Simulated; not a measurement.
All numbers below come from DFT PBE, scalar-relativistic, plane waves, PAW. All cells share a 420 eV cutoff and Γ-centred k meshes spaced about 0.3 Å⁻¹ or finer (0.25 for metals, 2π included). Collinear spin where magnetic atoms keep a moment.

These are static total energies at zero pressure.

Two forms of MoH₄Cl were relaxed alike.

1. (no moments)

```xyz
6
Lattice="2.7509 0.0000 0.0000 0.0000 2.7509 0.0000 0.0000 0.0000 9.4968" Properties=species:S:1:pos:R:3 pbc="T T T"
H     1.3754    0.0000    8.2298
H     0.0000    1.3754    1.2671
H     1.3754    0.0000    1.2671
H     0.0000    1.3754    8.2298
Mo    0.0000    0.0000    0.0000
Cl    1.3754    1.3754    4.7484
```

2. (ferromagnetic moments up to 0.3 μB)

```xyz
6
Lattice="1.6866 0.9737 6.7313 -1.6866 0.9737 6.7313 0.0000 -1.9475 6.7313" Properties=species:S:1:pos:R:3 pbc="T T T"
H     0.8481   -0.4897    9.1201
H    -0.8481   -0.4897    9.1201
H     0.0000    0.9793    9.1201
H     0.0000    0.0000    3.2487
Mo    0.0000    0.0000    1.5758
Cl    0.0000    0.0000   13.2513
```

Question: Which would you expect to be lower, and how large is the difference?

Answer: Cell 2 is lower, by 129 meV/atom. Cell 1 has space group P4/mmm (No. 123), 12.0 Å³/atom and no gap on its mesh; cell 2 has space group R3m (No. 160), 11.1 Å³/atom and no gap. Counting Cl or H atoms around Mo (for each partner element, those within 1.25 times its shortest distance or 1.15 times the sum of covalent radii, where it is the nearest in units of that sum or under 1.3), cell 1 has Mo 8 and cell 2 has Mo 10. Their magnetic states differ too, which can make part of the margin. In cell 1, H is surrounded by 2 Mo at 1.87 Å and 4 H at 1.95 Å; around Mo lie 8 H at 1.87 Å and 4 Mo at 2.75 Å; around Cl lie 4 Cl at 2.75 Å. In cell 2, around H on a site of symmetry m lie 4 H at 1.68–1.70 Å, 2 Mo at 1.87 Å, 2 H at 1.89 Å and 1 Cl at 2.77 Å; Mo has 1 H at 1.67 Å, 6 H at 1.87 Å and 3 Cl at 2.64 Å; Cl has 3 Mo at 2.64 Å and 3 H at 2.77 Å; 1 more site not described. Both come from trial cells of a structure search, whose lowest cell (P1, 11.4 Å³/atom) lies 123 meV/atom below the lower of the two.

Weakly bound directions are ill-defined at this level, which has no dispersion term (P4/mmm, R3m), and this can change margins and order among such cells. With hydrogen, zero-point motion can shift such differences by 10 meV/atom or more. With atoms moved at random, cell 2 (by 123 meV/atom) fell into a lower structure. Cell 1 had no clear such test and can be a saddle point. Some types were kept out of the candidates beforehand, so the set may lack a known form.

Wall-clock times, where recorded: PBE cell relaxation (3 runs, 6 atoms), 13 s to 9.1 min each on 1 to 4 threads; PBE phonon run, 20 min on 3 threads. They ran on Arm Neoverse V1. Launch command of the longest: `dft run input.yaml --threads 3 --pin off --max-ram 7680MiB --backend cpu --events-out ev --progress --plain --runs-dir out`. The times give a sense of scale, and aren't a controlled comparison. The hosts were shared, so the times are rough. The program was a development build.
